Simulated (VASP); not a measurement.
A run of VASP 6.6.1 is set up as follows.

File INCAR:

```
SYSTEM = PtRh
PREC     = Accurate       ! precision mode
ENCUT    = 600            ! plane-wave cutoff, eV
EDIFF    = 1E-6           ! SCF threshold, eV
ISMEAR   = -1             ! smearing method
SIGMA    = 0.05           ! smearing width, eV
LREAL    = .False.        ! projectors in reciprocal space
LASPH    = .True.         ! aspherical terms in the spheres
NELM     = 60             ! most SCF steps
ALGO     = Fast           ! electronic algorithm
ISIF     = 3              ! what is computed and relaxed
LWAVE    = .False.        ! write WAVECAR
LCHARG   = .False.        ! write CHGCAR
GGA      = PE             ! functional
IVDW     = 2              ! dispersion correction
IBRION   = 2              ! ionic algorithm
NSW      = 40             ! ionic steps
EDIFFG   = -0.01          ! ionic threshold
```

File KPOINTS:

```
Automatic mesh
0
Gamma
  9 9 9
  0 0 0
```

Contents of POSCAR:

```
PtRh
1.0
    0.0000000000      2.4348554400      2.4348554400
    2.4348554400      0.0000000000      2.4348554400
    2.4348554400      2.4348554400      0.0000000000
Rh Pt
1 1
Direct
    0.5000000000      0.5000000000      0.5000000000
    0.0000000000      0.0000000000      0.0000000000
```

Potentials or basis: VASP PAW PBE potentials, release 64 (Rh_pv, Pt).

Command:

```bash
$ cat potpaw_PBE.64/Rh_pv/POTCAR potpaw_PBE.64/Pt/POTCAR > POTCAR
$ mpirun -np 1 vasp_std > vasp.out
```

Problem. Predict the band gap on the k mesh.

Solution. None (metal or under the smearing width).

Problem. What does it give for the relaxed cell?

Solution. a = 3.631 Å, b = 3.631 Å, c = 3.631 Å, α = 60.00°, β = 60.00°, γ = 60.00°.

Problem. Estimate the dispersion energy per atom.

Solution. -0.509 eV.

Problem. What does it give for the relaxed volume?

Solution. 16.93 Å³/atom.

Final structure:
```
Rh Pt
1.0
     0.00000    2.56773    2.56773
     2.56773    0.00000    2.56773
     2.56773    2.56773    0.00000
Rh Pt
1 1
Cartesian
  2.5677 2.5677 2.5677
  0.0000 0.0000 0.0000
```

Caveat: atom-pairwise D2, TS and ULG terms overbind metals; the volume moved by over 15 % at a fixed basis, so the end points are rough; pairwise dispersion overbinds metals, which lowers pressure and volume. The run has no spin-orbit coupling, so splittings on Pt are missing.

Time and hardware: the VASP run behind this (2 atoms in its input) took 2.9 min on one MPI rank of AMD EPYC 7R43 (Zen 3). The host was shared with other jobs, which can slow a run.
